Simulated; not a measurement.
Kick test of a cell of SiO2

The structure comes from a generated guess, relaxed at this level; another structure or a mixture of phases may lie lower.

Computed with DFT PBE+D3(BJ), scalar-relativistic, plane waves, PAW. Cutoff 420 eV; k points 10×10×1 on the computed 6-atom cell (Γ-centred); Gaussian smearing, width 0.02 eV; no spin polarisation.

The cell below (6 atoms, layer group p-3m1 (No. 72)) is relaxed within its symmetry. This is a two-dimensional sheet: the third axis spans vacuum and isn't periodic.

```
Si O
1.0
     2.68793   -0.01533    0.00000
    -1.33082    2.33549    0.00000
     0.00000    0.00000   36.25426
Si O
2 4
Direct
  0.58288 0.41693 0.22624
  0.91712 0.08307 0.35301
  0.91625 0.08356 0.25148
  0.24955 0.75025 0.20093
  0.25045 0.74975 0.37831
  0.58375 0.41644 0.32776
```

For the test a repeat of it with 12 atoms (edges 5.38, 2.69 Å) was strained at random (σ = 1.5 % a component), the atoms were moved at random (σ = 0.10 Å), and all was relaxed again on a coarse 6×6×1 mesh (in the run’s order of axes) with 0.10 eV smearing, with no symmetry imposed.

Problem. What happens?

Solution. It returns, within 1 meV/atom of the unmoved cell on that mesh and with the same symmetry when read at 0.1 Å (P-1 at 0.01 Å, so small strains and shifts remain). So it is stable against the distortions that fit this cell and that this random move excites. Modes that don't fit the cell aren't tested.

Wall times, where recorded: PBE+D3(BJ) single point (12 atoms), 20 s; PBE+D3(BJ) cell relaxation (2 runs, 6 to 12 atoms), 65 s to 3.9 min each. They ran on one thread of Intel Xeon 6975P-C (Granite Rapids). Launch command: `dft run input.yaml --threads 1 --pin off --max-ram 2560MiB --backend cpu --events-out ev --progress --plain --runs-dir out`. This isn't a like-for-like benchmark. The hosts were shared, so the times are rough. The program was a development build.
